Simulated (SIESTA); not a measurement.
Crystal: GaF.

```
CELL_PARAMETERS angstrom
2.88766 0.00000 0.00000
0.00000 2.88766 0.00000
0.00000 0.00000 3.91613
ATOMIC_POSITIONS crystal
Ga 0.00000 0.00000 0.00000
F 0.50000 0.50000 0.50000
```

The cell was built by a generator and needn't be a form met in nature.

```yaml
Program: SIESTA 5.4.2
Task: relaxation of cell and atoms
Functional: RPBE
Potentials_or_basis: PseudoDojo 0.4 standard (PBE files)
Basis: DZP (energy shift 0.002 Ry; radii capped at 9.5 bohr)
Grid_cutoff: 800 Ry
Energy_shift: 0.002 Ry
k_mesh: 7 × 7 × 5
Occupations: fermi-dirac, width 0.05 eV
Spin: no spin polarisation
```

At the start: pressure -1.4 GPa; volume 16.33 Å³/atom.

How do energy, volume and symmetry change on relaxing?

Over 9 steps the energy falls by 150.9 meV/atom and the volume is 16.91 Å³/atom (+3.6 %); space group Pm-3m (No. 221, to 0.05 Å).

The path:
```tsv
step	energy change (eV)	largest force (eV/Å)	pressure (GPa)	volume (Å³)
1	0.0000	0.0000	-1.41	32.65
2	-0.0267	0.0000	-1.14	32.55
3	-0.2151	0.0000	2.06	31.59
4	-0.2579	0.0000	3.35	31.31
5	-0.2752	0.0000	3.60	31.37
6	-0.2834	0.0000	3.00	31.71
7	-0.2921	0.0000	1.82	32.40
8	-0.2997	0.0000	0.66	33.27
9	-0.3019	0.0000	0.01	33.82
```

Final structure:
```
Ga F
1.0
     3.24153    0.00000    0.00000
     0.00000    3.24153    0.00000
     0.00000    0.00000    3.21859
Ga F
1 1
Direct
  0.00000 0.00000 0.00000
  0.50000 0.50000 0.50000
```

Caveat: semicore shells carry a single zeta, which can move pressures by several GPa and volumes by a few percent; the potentials were made for another functional, which shifts forces and pressure; the basis of atomic orbitals isn't converged, which shifts pressures, moduli and gaps.

Time and hardware: the RPBE cell relaxation behind this (2 atoms in its input) took 7.4 min of wall time on one thread of Intel Xeon Platinum 8581C (Emerald Rapids). The host was shared, so the time is rough.
